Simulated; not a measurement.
System: MgO (rock salt type), 2 atoms in the cell.

```
CELL_PARAMETERS angstrom
0.00000 2.12500 2.12500
2.12500 0.00000 2.12500
2.12500 2.12500 0.00000
ATOMIC_POSITIONS crystal
Mg 0.00000 0.00000 0.00000
O 0.50000 0.50000 0.50000
```

Code and potentials: all-electron LAPW. Settings: k-mesh 6×6×6 Γ-centred; Fermi–Dirac smearing of 0.02 eV; no spin polarisation.

Plain PBE gives:

| Property | Result |
| --- | --- |
| Pressure | 0.46 GPa |
| Gap on the mesh | 4.48 eV |

What changes under r²SCAN?

The pressure falls by 5.57 GPa to -5.11 GPa; the gap rises by 0.88 eV to 5.36 eV.

Semilocal functionals give gaps that mostly lie well below measured ones.
